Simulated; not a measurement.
## Transmission past a defect: V wire along [110], 5 atoms a period, W in place of one V

What does the defect do to the conductance?

Main program and level: unnamed code; DFT PBE, plane waves, PAW; relaxation of a wire's period, in the first sound run; inputs show where later runs differ.

## 1. Starting point

The cell holds 5 atoms: 5 V. Its edges and angles: a = 9.790 Å, b = 8.914 Å, c = 4.228 Å, α = 90.0°, β = 90.0°, γ = 90.0°. Vacuum lies along a and b. The structure's axis is c.

## 2. The relaxed wire

Band widths follow the bond lengths, so the wire is relaxed first. The atoms and the third cell vector are free; the box across stays fixed as vacuum. Moments are seeded so that a magnetic state can form if it lies lower. A Fermi-Dirac smearing is set since the result may be a metal. The pressure printed is a third of the stress's trace over the whole box, vacuum included; only the stress along the axis is relaxed.

Contents of input.yaml:

```yaml
crystal:
  lattice:
    - [9.79, 0.0, 0.0]
    - [0.0, 8.914, 0.0]
    - [0.0, 0.0, 4.2284985515]
  atoms:
    - { symbol: V, position: [0.5, 0.381422481, 0.0], spin: 2.4 }
    - { symbol: V, position: [0.347293156, 0.381422481, 0.5], spin: 2.4 }
    - { symbol: V, position: [0.5, 0.618605483, 0.5], spin: 2.4 }
    - { symbol: V, position: [0.652706844, 0.381422481, 0.5], spin: 2.4 }
    - { symbol: V, position: [0.652706844, 0.618605483, 0.0], spin: 2.4 }
magnetization:
  spin_polarized: true
kpoints:
  mp_grid: { grid: [1, 1, 19] }
scf:
  occupations: { method: fermi_dirac, width: 0.05 }
hamiltonian:
  xc: pbe
relax:
  cell: { fix: [a, b, alpha, beta, gamma] }
  max_steps: 60
```

Command:

```sh
$ dft run input.yaml --threads 4 --pin off --max-ram 16384MiB --backend cpu --events-out ev --progress --plain --runs-dir out
```

Numbers of over 12 decimals in the logs are rounded to 6 here.

The program printed:

```text
Engine: dft, aarch64-unknown-linux-gnu
Pseudopotentials: kind: paw
Pseudopotential: V, paw, valence charge 13, recommended cutoff 420 eV (normal), V.paw
Functional definition: PBE
  parameter kappa = 0.804
  parameter beta = 0.066725
  exchange = pbe_x(kappa = kappa, mu = beta*pi^2/3)
  correlation = pbe_c(beta = beta)
Crystal: 5 atoms, lattice volume = 369.013 Å³
Basis set: ecut = 420 eV, 7183 PW (Γ), exchange–correlation on 144×120×60 points (8 copies of the dense FFT grid, shifted against one another)
Bands: 47, of which v1, the nominal top of the filled ones, is band 33 counted from 1 (32 counted from 0)
Symmetry: 2 space group operations
Space group: Pm (ITA 6), of the structure as read, at distance tolerance 7.2e-5 Å
Magnetic group: BNS 6.18 (UNI 25), of the structure as read, at distance tolerance 7.2e-5 Å
k-points: 10 of 19
Non-local potential: V, projectors of the file, l = 0: 3, l = 1: 2, l = 2: 3, l = 3: 1
PAW form: soft (Blöchl's): semilocal exchange-correlation on the pseudo side does not see the compensation charge
PAW one-centre angular grid: V, 590 points (default); XC on 64 Gauss nodes
Initial density: superposition of atomic densities (neutral atoms: chi_scale 0, normalization atom)
Starting moments: Σ|m| = 12 μB on 5 of 5 sites
Initial wavefunctions: pseudopotential atomic-orbital guess
Functional: x = pbe(κ = 0.804, μ = 0.219515), c = pbe(β = 0.066725)
SCF iter   1: F=—  HF=-14549.754437 eV  |F-HF|=—  |Δ(HF+E_count)|=         —  Δρ=3.00e-2 (↑2.19e-2 ↓3.00e-2)  dr2=2.30e1  dr2_m=1.40e0  M=9.202 μB ∫|m|=9.248 μB  β_m=0.30  ethr=3.10e-3  ⟨swp⟩=7.9  Hψ=3936  notcnv=0
Mixer restart at iter 1: flushing history
preconditioner: auto → LDOS  [metal: Δε(μ)=0.017 eV  Ē_g=3.515 eV  σ=0.050 eV  W_gap=0.09  n_scr=48 (ndim 8)  ℏωp=9.7 eV  f_vac=0.531  D(μ)=11.95/eV (n_scr^D=90)]
spin=Collinear: LDOS preconditioning applied to the charge; magnetization (m = ρ↑ − ρ↓) channel mixes plain (no charge-response kernel on spin).
SCF iter   2: F=—  HF=-14548.041785 eV  |F-HF|=—  |Δ(HF+E_count)|=    1.71e0  Δρ=2.10e-2 (↑1.62e-2 ↓2.10e-2)  dr2=6.91e0  dr2_m=8.55e-1  M=9.188 μB ∫|m|=9.233 μB  β_m=0.49  ethr=3.10e-3  ⟨swp⟩=3.0  Hψ=1708  notcnv=0  defer=41
SCF iter   3: F=—  HF=-14548.845549 eV  |F-HF|=—  |Δ(HF+E_count)|=   8.04e-1  Δρ=1.22e-2 (↑1.22e-2 ↓7.22e-3)  dr2=2.26e-1  dr2_m=2.83e-1  M=9.124 μB ∫|m|=9.162 μB  β_m=0.64  ethr=3.10e-3  ⟨swp⟩=3.9  Hψ=2022  notcnv=0  defer=51
SCF iter   4: F=—  HF=-14550.201892 eV  |F-HF|=—  |Δ(HF+E_count)|=         —  Δρ=2.49e-2 (↑2.49e-2 ↓2.43e-2)  dr2=1.25e-1  dr2_m=2.00e0  M=6.688 μB ∫|m|=6.893 μB  β_m=1.00  ethr=3.48e-4  ⟨swp⟩=3.5  Hψ=1688  notcnv=0  defer=38  κ⁻¹=5.6e-3(r=2)
SCF iter   5: F=—  HF=-14549.887533 eV  |F-HF|=—  |Δ(HF+E_count)|=   3.14e-1  Δρ=1.18e-2 (↑8.94e-3 ↓1.18e-2)  dr2=1.75e-1  dr2_m=3.42e-1  M=6.324 μB ∫|m|=7.202 μB  β_m=0.64  ethr=7.69e-5  ⟨swp⟩=4.7  Hψ=2619  notcnv=0  defer=39
SCF iter   6: F=—  HF=-14549.918974 eV  |F-HF|=—  |Δ(HF+E_count)|=   3.14e-2  Δρ=7.86e-3 (↑7.76e-3 ↓7.86e-3)  dr2=1.57e-2  dr2_m=2.03e-1  M=6.100 μB ∫|m|=7.690 μB  β_m=0.67  ethr=7.69e-5  ⟨swp⟩=4.0  Hψ=2267  notcnv=0  defer=30
SCF iter   7: F=—  HF=-14549.983645 eV  |F-HF|=—  |Δ(HF+E_count)|=   6.47e-2  Δρ=6.90e-3 (↑5.11e-3 ↓6.90e-3)  dr2=6.68e-2  dr2_m=1.08e-1  M=5.683 μB ∫|m|=8.614 μB  β_m=0.36  ethr=2.42e-5  ⟨swp⟩=4.2  Hψ=2433  notcnv=0  defer=30
SCF iter   8: F=—  HF=-14549.967980 eV  |F-HF|=—  |Δ(HF+E_count)|=   1.57e-2  Δρ=1.94e-3 (↑1.94e-3 ↓1.73e-3)  dr2=6.64e-3  dr2_m=9.74e-3  M=5.337 μB ∫|m|=8.962 μB  β_m=0.74  ethr=2.42e-5  ⟨swp⟩=4.3  Hψ=2286  notcnv=0  defer=35
SCF iter   9: F=—  HF=-14549.977805 eV  |F-HF|=—  |Δ(HF+E_count)|=   9.83e-3  Δρ=1.32e-3 (↑1.10e-3 ↓1.32e-3)  dr2=1.78e-3  dr2_m=4.35e-3  M=5.098 μB ∫|m|=9.110 μB  β_m=0.87  ethr=1.02e-5  ⟨swp⟩=2.8  Hψ=1942  notcnv=0  defer=37
SCF iter  10: F=—  HF=-14549.986190 eV  |F-HF|=—  |Δ(HF+E_count)|=   8.38e-3  Δρ=1.18e-3 (↑1.18e-3 ↓1.17e-3)  dr2=2.84e-3  dr2_m=3.99e-3  M=4.800 μB ∫|m|=9.178 μB  β_m=0.94  ethr=2.73e-6  ⟨swp⟩=2.8  Hψ=2032  notcnv=0  defer=37
SCF iter  11: F=—  HF=-14549.995677 eV  |F-HF|=—  |Δ(HF+E_count)|=   9.49e-3  Δρ=2.14e-3 (↑1.65e-3 ↓2.14e-3)  dr2=2.78e-3  dr2_m=1.14e-2  M=4.328 μB ∫|m|=9.390 μB  β_m=0.97  ethr=2.73e-6  ⟨swp⟩=3.6  Hψ=2334  notcnv=0  defer=46  recentre
SCF iter  12: F=—  HF=-14549.997193 eV  |F-HF|=—  |Δ(HF+E_count)|=   1.52e-3  Δρ=1.03e-3 (↑8.97e-4 ↓1.03e-3)  dr2=1.11e-3  dr2_m=2.87e-3  M=4.398 μB ∫|m|=9.196 μB  β_m=0.98  ethr=2.73e-6  ⟨swp⟩=3.2  Hψ=2121  notcnv=0  defer=45
SCF iter  13: F=—  HF=-14550.004311 eV  |F-HF|=—  |Δ(HF+E_count)|=   7.12e-3  Δρ=8.31e-4 (↑5.67e-4 ↓8.31e-4)  dr2=2.97e-3  dr2_m=1.04e-3  M=3.954 μB ∫|m|=9.305 μB  β_m=0.99  ethr=1.71e-6  ⟨swp⟩=3.5  Hψ=2250  notcnv=0  defer=47
SCF iter  14: F=—  HF=-14550.005855 eV  |F-HF|=—  |Δ(HF+E_count)|=   1.54e-3  Δρ=7.51e-4 (↑5.08e-4 ↓7.51e-4)  dr2=7.03e-4  dr2_m=1.03e-3  M=3.876 μB ∫|m|=9.353 μB  β_m=1.00  ethr=1.71e-6  ⟨swp⟩=2.2  Hψ=1608  notcnv=0  defer=47
SCF iter  15: F=—  HF=-14550.005561 eV  |F-HF|=—  |Δ(HF+E_count)|=   2.94e-4  Δρ=7.33e-4 (↑7.07e-4 ↓7.33e-4)  dr2=8.62e-4  dr2_m=1.59e-3  M=4.031 μB ∫|m|=9.259 μB  β_m=0.45  ethr=1.08e-6  ⟨swp⟩=3.0  Hψ=1958  notcnv=0  defer=47
SCF iter  16: F=—  HF=-14550.008739 eV  |F-HF|=—  |Δ(HF+E_count)|=   3.18e-3  Δρ=6.90e-4 (↑5.89e-4 ↓6.90e-4)  dr2=3.89e-4  dr2_m=1.30e-3  M=3.862 μB ∫|m|=9.311 μB  β_m=0.64  ethr=1.08e-6  ⟨swp⟩=3.0  Hψ=1937  notcnv=0  defer=48
SCF iter  17: F=—  HF=-14550.010244 eV  |F-HF|=—  |Δ(HF+E_count)|=   1.51e-3  Δρ=1.04e-3 (↑8.13e-4 ↓1.04e-3)  dr2=7.00e-4  dr2_m=2.57e-3  M=3.601 μB ∫|m|=9.379 μB  β_m=1.00  ethr=5.98e-7  ⟨swp⟩=3.5  Hψ=2216  notcnv=0  defer=50
SCF iter  18: F=-14550.011555 eV  HF=-14550.012679 eV  |F-HF|=1.12e-3  |Δ(HF+E_count)|=   2.43e-3  Δρ=9.39e-4 (↑9.39e-4 ↓7.09e-4)  dr2=1.38e-3  dr2_m=2.00e-3  M=3.586 μB ∫|m|=9.284 μB  β_m=0.42  ethr=5.98e-7  ⟨swp⟩=3.2  Hψ=2183  notcnv=0  defer=48
SCF iter  19: F=-14550.011921 eV  HF=-14550.012548 eV  |F-HF|=6.27e-4  |Δ(HF+E_count)|=   1.31e-4  Δρ=1.21e-3 (↑1.16e-3 ↓1.21e-3)  dr2=1.06e-3  dr2_m=4.41e-3  M=3.382 μB ∫|m|=9.318 μB  β_m=0.77  ethr=5.98e-7  ⟨swp⟩=3.5  Hψ=2136  notcnv=0  defer=48
SCF iter  20: F=-14550.011512 eV  HF=-14550.014159 eV  |F-HF|=2.65e-3  |Δ(HF+E_count)|=   1.61e-3  Δρ=9.66e-4 (↑8.54e-4 ↓9.66e-4)  dr2=3.16e-3  dr2_m=2.04e-3  M=3.406 μB ∫|m|=9.219 μB  β_m=0.32  ethr=5.98e-7  ⟨swp⟩=3.0  Hψ=1983  notcnv=0  defer=44
[...]
Initial wavefunctions: pseudopotential atomic-orbital guess (no wavefunctions were taken with the density)
iter 1 solved again at ethr=1.46e-6 eV; its pass at ethr=3.10e-3 eV (dr2=9.49e-4 eV) is discarded
SCF iter   1: F=—  HF=-14551.991825 eV  |F-HF|=—  |Δ(HF+E_count)|=         —  Δρ=4.59e-5 (↑4.59e-5 ↓4.34e-5)  dr2=6.77e-6  dr2_m=1.83e-7  M=1.020 μB ∫|m|=2.659 μB  β_m=0.65  ethr=1.46e-6  ⟨swp⟩=4.1  Hψ=6353  notcnv=0
preconditioner: auto → Resta (q_TF=auto, 2.031 Å⁻¹)  ε∞=11.1  [insulator: Δε(μ)=0.173 eV  Ē_g=2.990 eV  σ=0.050 eV  W_gap=0.70  n_scr=52 (ndim 8)  ℏωp=9.5 eV  f_vac=0.625  D(μ)=2.19/eV (n_scr^D=8)  ε∞_Penn≈11.1  vacuum switching on, ρ_ref=6.5e-4 e/Å³]
spin=Collinear: Resta preconditioning applied to the charge; magnetization (m = ρ↑ − ρ↓) channel mixes plain (no charge-response kernel on spin).
SCF iter   2: F=—  HF=-14551.994148 eV  |F-HF|=—  |Δ(HF+E_count)|=   2.32e-3  Δρ=1.65e-5 (↑1.65e-5 ↓1.55e-5)  dr2=5.00e-7  dr2_m=2.34e-8  M=1.020 μB ∫|m|=2.660 μB  β_m=0.49  ethr=1.04e-8  ⟨swp⟩=4.2  Hψ=2121  notcnv=0
SCF iter   3: F=—  HF=-14551.994583 eV  |F-HF|=—  |Δ(HF+E_count)|=   4.34e-4  Δρ=8.89e-6 (↑8.89e-6 ↓8.40e-6)  dr2=2.75e-7  dr2_m=8.62e-9  M=1.020 μB ∫|m|=2.660 μB  β_m=0.72  ethr=7.69e-10  ⟨swp⟩=3.7  Hψ=1513  notcnv=0
SCF iter   4: F=—  HF=-14551.994807 eV  |F-HF|=—  |Δ(HF+E_count)|=   2.24e-4  Δρ=3.09e-6 (↑3.09e-6 ↓2.59e-6)  dr2=1.92e-7  dr2_m=4.17e-9  M=1.020 μB ∫|m|=2.660 μB  β_m=0.83  ethr=4.23e-10  ⟨swp⟩=3.7  Hψ=1513  notcnv=0
SCF iter   5: F=—  HF=-14551.994827 eV  |F-HF|=—  |Δ(HF+E_count)|=   1.94e-5  Δρ=1.18e-6 (↑1.12e-6 ↓1.18e-6)  dr2=6.75e-8  dr2_m=1.18e-9  M=1.020 μB ∫|m|=2.660 μB  β_m=0.92  ethr=2.95e-10  ⟨swp⟩=3.0  Hψ=1440  notcnv=0
SCF iter   6: F=—  HF=-14551.994829 eV  |F-HF|=—  |Δ(HF+E_count)|=   1.92e-6  Δρ=7.39e-7 (↑7.39e-7 ↓7.22e-7)  dr2=2.02e-8  dr2_m=1.09e-9  M=1.020 μB ∫|m|=2.660 μB  β_m=0.96  ethr=1.04e-10  ⟨swp⟩=2.8  Hψ=1315  notcnv=0
SCF iter   7: F=—  HF=-14551.994829 eV  |F-HF|=—  |Δ(HF+E_count)|=   1.24e-7  Δρ=4.90e-7 (↑4.36e-7 ↓4.90e-7)  dr2=6.29e-9  dr2_m=3.71e-10  M=1.020 μB ∫|m|=2.660 μB  β_m=0.98  ethr=3.11e-11  ⟨swp⟩=2.7  Hψ=1269  notcnv=0
SCF iter   8: F=—  HF=-14551.994829 eV  |F-HF|=—  |Δ(HF+E_count)|=   4.00e-9  Δρ=4.20e-7 (↑4.20e-7 ↓3.70e-7)  dr2=2.18e-9  dr2_m=2.49e-10  M=1.020 μB ∫|m|=2.660 μB  β_m=0.89  ethr=9.68e-12  ⟨swp⟩=3.2  Hψ=1661  notcnv=0
SCF iter   9: F=—  HF=-14551.994865 eV  |F-HF|=—  |Δ(HF+E_count)|=   3.67e-5  Δρ=3.71e-7 (↑3.71e-7 ↓3.64e-7)  dr2=1.83e-9  dr2_m=3.44e-10  M=1.020 μB ∫|m|=2.660 μB  β_m=0.95  ethr=3.36e-12  ⟨swp⟩=4.2  Hψ=2139  notcnv=0
SCF iter  10: F=—  HF=-14551.994865 eV  |F-HF|=—  |Δ(HF+E_count)|=   5.85e-8  Δρ=3.23e-7 (↑3.23e-7 ↓3.09e-7)  dr2=1.14e-9  dr2_m=2.89e-10  M=1.020 μB ∫|m|=2.660 μB  β_m=0.97  ethr=2.81e-12  ⟨swp⟩=3.0  Hψ=1258  notcnv=0
SCF iter  11: F=—  HF=-14551.994866 eV  |F-HF|=—  |Δ(HF+E_count)|=   4.13e-8  Δρ=1.96e-7 (↑1.91e-7 ↓1.96e-7)  dr2=3.27e-10  dr2_m=1.10e-10  M=1.020 μB ∫|m|=2.660 μB  β_m=0.99  ethr=1.75e-12  ⟨swp⟩=3.0  Hψ=1458  notcnv=0
SCF iter  12: F=—  HF=-14551.994866 eV  |F-HF|=—  |Δ(HF+E_count)|=   1.93e-9  Δρ=1.02e-7 (↑8.29e-8 ↓1.02e-7)  dr2=9.16e-11  dr2_m=1.09e-11  M=1.020 μB ∫|m|=2.660 μB  β_m=0.99  ethr=1.00e-12  ⟨swp⟩=3.4  Hψ=1674  notcnv=0
SCF iter  13: F=—  HF=-14551.994866 eV  |F-HF|=—  |Δ(HF+E_count)|=  3.42e-10  Δρ=9.01e-8 (↑9.01e-8 ↓4.71e-8)  dr2=3.85e-11  dr2_m=8.41e-12  M=1.020 μB ∫|m|=2.660 μB  β_m=0.92  ethr=1.00e-12  ⟨swp⟩=2.0  Hψ=1205  notcnv=0
SCF iter  14: F=—  HF=-14551.994866 eV  |F-HF|=—  |Δ(HF+E_count)|=  6.18e-11  Δρ=3.40e-8 (↑3.40e-8 ↓3.28e-8)  dr2=9.87e-12  dr2_m=2.78e-12  M=1.020 μB ∫|m|=2.660 μB  β_m=0.96  ethr=1.00e-12  ⟨swp⟩=1.9  Hψ=1014  notcnv=0
SCF iter  15: F=-14551.994866 eV  HF=-14551.994866 eV  |F-HF|=1.82e-12  |Δ(HF+E_count)|=  8.73e-11  Δρ=2.09e-8 (↑2.09e-8 ↓1.68e-8)  dr2=4.79e-12  dr2_m=2.70e-13  M=1.020 μB ∫|m|=2.660 μB  ethr=1.00e-12  ⟨swp⟩=3.0  Hψ=2883  notcnv=0
the starting moments were not kept: 1 of 5 ended reversed and 2 kept their direction, counting a site from 0.1 of the cell's largest site moment. The largest reversed, site 0 (counted from 0, in the order of the report's site_moments_mub), started with +2.4 μB and closes at -3.2e-1 μB in its sphere. The net magnetisation is 1.0e0 μB in size, at most 0.1 of the 12 μB that the starting moments add up to as vectors.
SCF 38 converged in 15 iterations: F = -14551.994866 eV  dr2 = 4.79e-12
relax step  38: F+E_penalty+E_count = -14551.99486551 eV  Δ(F+E_penalty+E_count) = -1.202e-3 eV  max|allowed force component| = 2.206e-3 eV/Å  Δτ_max = 0.0000 Å  P = -0.072 GPa  Ω = 381.883 Å³  fix = [a, b, alpha, beta, gamma]  reactions: a -0.045, b -0.178 GPa; gamma -0.011 GPa/rad  stress off target by 5.02e-3 GPa on what of the cell is left free  SCF on the basis re-selected at this cell (its energy is not comparable with the rows above)  (15 SCF iters)
basis re-selected at this cell: Δ(F+E_penalty+E_count) = -1.202e-3 eV, ΔP = +0.004 GPa vs the last step (what re-selecting the basis moved, of the pressure what is left beyond the Pulay correction that the steps carried, after the strain that the cell walked since its last selection, with what the two solves' SCF thresholds leave and, on support functions, any second-order correction that the steps lacked; it is no m [...]
SCF converged after 15 iterations
Magnetization: 1.0196 μB (33.0098 up, 31.9902 down)
Absolute magnetization: 2.6664 μB (∫|ρ↑−ρ↓|, with the PAW one-centre terms)
Spin contamination: 0.2547 ħ² per cell (⟨S²⟩ above its minimum at these occupations)
Per-site moments (μB) at R_I (Å): [(-0.322132, 0.849401), (0.443587, 0.903817), (-0.082513, 0.894839), (-0.077488, 0.894839), (0.843228, 0.849401)]
Free energy (F): -14551.994866 eV
Harris-Foulkes:  -14551.994866 eV  (|F-HF|=1.82e-12)
Internal energy: -14551.971971 eV  (E = F + TS)
E sigma→0 (E₀):  -14551.983418 eV
Entropy (-TS):   -0.022894 eV (-4.579 meV/atom)
Fermi energy:    0.251318 eV
--- Per-component energies (eV) ---
  E_band       = -1783.747286
  E_kinetic    = 1678.638372
  E_local      = -21472.399930  (includes V_loc(G=0)·N_el)
  E_nonlocal   = -204.925487
  E_hartree    = 10018.704268
  E_xc         = -641.454531
  E_vxc        = -812.087491  (∫ρ·V_xc dr)
  E_paw        = -5576.887627  (= ΣΔE_a)
  E_vpaw       = -1010.382898  (= ΣTr[D̂ρ^β])
  E_aug_tail   = 0.001345  (compensation charges beyond the density's cutoff)
  E_ewald      = 1646.351618
  E_smearing   = -0.022894  (= −TS)
  E_closure    = 0.000000  (closes the sum)
  Σ components = -14551.994866   (vs F -14551.994866, Δ=0.00e0)
--- Forces (eV/Å), atoms counted from 1 ---
  atom   1  V      0.00126852     0.00004759    -0.00000000
  atom   2  V      0.00210737    -0.00007289    -0.00000000
  atom   3  V     -0.00066544    -0.00220637     0.00000000
  atom   4  V     -0.00100652     0.00146363     0.00000000
  atom   5  V     -0.00170528     0.00076685     0.00000000
  max |Σ_I F_I| component: 1.35e-6 eV/Å
--- Stress (GPa, compression-positive) ---
       -0.044612       0.010871       0.000000
        0.010871      -0.177802      -0.000000
        0.000000      -0.000000       0.005017
  P = ⅓ Tr σ = -0.0725 GPa (-0.725 kbar)
--- Relaxed structure (37 steps of the walk, 32 accepted, 1 SCFs on fresh bases) ---
  F+E_penalty+E_count = -14551.99486551 eV   max|allowed force component| = 2.206e-3 eV/Å   (the final SCF, on the basis selected at the relaxed cell)
  cell:  # Å, volume = 381.8827 Å³
    - [9.79, 0, 0]
    - [0, 8.914, 0]
    - [0, 0, 4.375974]
  atoms:
    - { symbol: V, position: [0.470693, 0.465307, 7.533123321999347e-18] }
    - { symbol: V, position: [0.364638, 0.508635, 0.5] }
    - { symbol: V, position: [0.574637, 0.593635, 0.5] }
    - { symbol: V, position: [0.561722, 0.350690, 0.5] }
    - { symbol: V, position: [0.681017, 0.463212, -7.276900364001743e-18] }
```

Elapsed: 11 min, on 4 threads of Arm Neoverse V1, shared host; peak memory 0.84 GiB.

Relaxation path (22 of 38):

| step | energy less that of the first step (eV) | largest force component (eV/Å) | pressure (GPa) | volume (Å³) |
| --- | --- | --- | --- | --- |
| 1 | 0.0000 | 1.6828 | -3.15 | 369.01 |
| 3 | -1.4244 | 2.0413 | 2.10 | 349.57 |
| 5 | -1.5540 | 0.8233 | -0.16 | 362.90 |
| 6 | -1.6732 | 0.1865 | -0.10 | 370.06 |
| 8 | -1.6858 | 0.1425 | 0.00 | 378.00 |
| 10 | -1.6896 | 0.0940 | 0.06 | 384.16 |
| 12 | -1.6915 | 0.0362 | 0.01 | 382.07 |
| 13 | -1.6917 | 0.0325 | -0.01 | 382.53 |
| 15 | -1.6901 | 0.3372 | -0.32 | 384.34 |
| 17 | -1.6950 | 0.0584 | -0.05 | 382.96 |
| 19 | -1.6974 | 0.2755 | -0.30 | 383.02 |
| 20 | -1.7013 | 0.1336 | -0.15 | 382.38 |
| 22 | -1.7038 | 0.0715 | 0.00 | 382.04 |
| 24 | -1.7128 | 0.3107 | -0.30 | 381.75 |
| 26 | -1.7301 | 0.0823 | -0.08 | 381.65 |
| 27 | -1.7174 | 0.4961 | -0.60 | 381.48 |
| 29 | -1.7378 | 0.1377 | -0.15 | 380.74 |
| 31 | -1.7400 | 0.0799 | -0.16 | 381.61 |
| 33 | -1.7409 | 0.0422 | -0.07 | 382.15 |
| 34 | -1.7407 | 0.0436 | -0.08 | 381.70 |
| 36 | -1.7412 | 0.0106 | -0.08 | 381.89 |
| 38* | -1.7424 | 0.0022 | -0.07 | 381.88 |

Relaxation steps marked * repeat the geometry before them on a plane-wave basis chosen anew for their cell, so energy and pressure can jump there. Other such steps can lie between the rows shown. Relaxation steps 5, 15, 21, 27, 34 were tried and not accepted.

Forces are held to the 2 operations that the run works with; a distortion that breaks them can't arise in this run.

| cell as run | before | after | change |
| --- | --- | --- | --- |
| c (Å) | 4.228 | 4.376 | +3.5 % |

The atoms that moved most (Å, along periodic axes as changes of fractional coordinates times the final cell, across vacuum about the mean position):

| atom | dx | dy | dz | length |
| --- | --- | --- | --- | --- |
| V5 | 0.277 | -1.385 | 0.000 | 1.413 |
| V2 | 0.170 | 1.134 | 0.000 | 1.147 |
| V4 | -0.891 | -0.274 | 0.000 | 0.932 |
| V1 | -0.287 | 0.748 | 0.000 | 0.801 |
| V3 | 0.731 | -0.223 | 0.000 | 0.764 |

The relaxed structure:

```cif
data_structure
_symmetry_space_group_name_H-M 'P 1'
_symmetry_Int_Tables_number 1
_cell_length_a 9.7900
_cell_length_b 8.9140
_cell_length_c 4.3760
_cell_angle_alpha 90.000
_cell_angle_beta 90.000
_cell_angle_gamma 90.000
_cell_volume 381.88
loop_
_atom_site_label
_atom_site_type_symbol
_atom_site_fract_x
_atom_site_fract_y
_atom_site_fract_z
_atom_site_occupancy
V1 V 0.47069 0.46531 0.00000 1
V2 V 0.36464 0.50863 0.50000 1
V3 V 0.57464 0.59364 0.50000 1
V4 V 0.56172 0.35069 0.50000 1
V5 V 0.68102 0.46321 0.00000 1
```

Numbers from this step:

```yaml
energy_at_zero_smearing: -14551.9834 eV
total_moment: 1.020 μB
absolute_moment: 2.666 μB
cell_length_along_the_wire: 4.376 Å
```

Site moment by atom:

| atom | site moment (μB) |
| --- | --- |
| V1 | -0.322 |
| V2 | 0.444 |
| V3 | -0.083 |
| V4 | -0.077 |
| V5 | 0.843 |

The cell's length comes to 4.376 Å with an absolute moment of 2.67 μB a cell.

[end of part 1 of 5]

[Logs are printed without paths, hosts, clocks, repeated set-up lines and the standing remarks that a program may print on its own settings, such as how far it seeks lower states.]

[Hosts, paths, dates, database ids (printed as entryN), source tags and the programs' standing remarks are cut or masked in the printed files.]
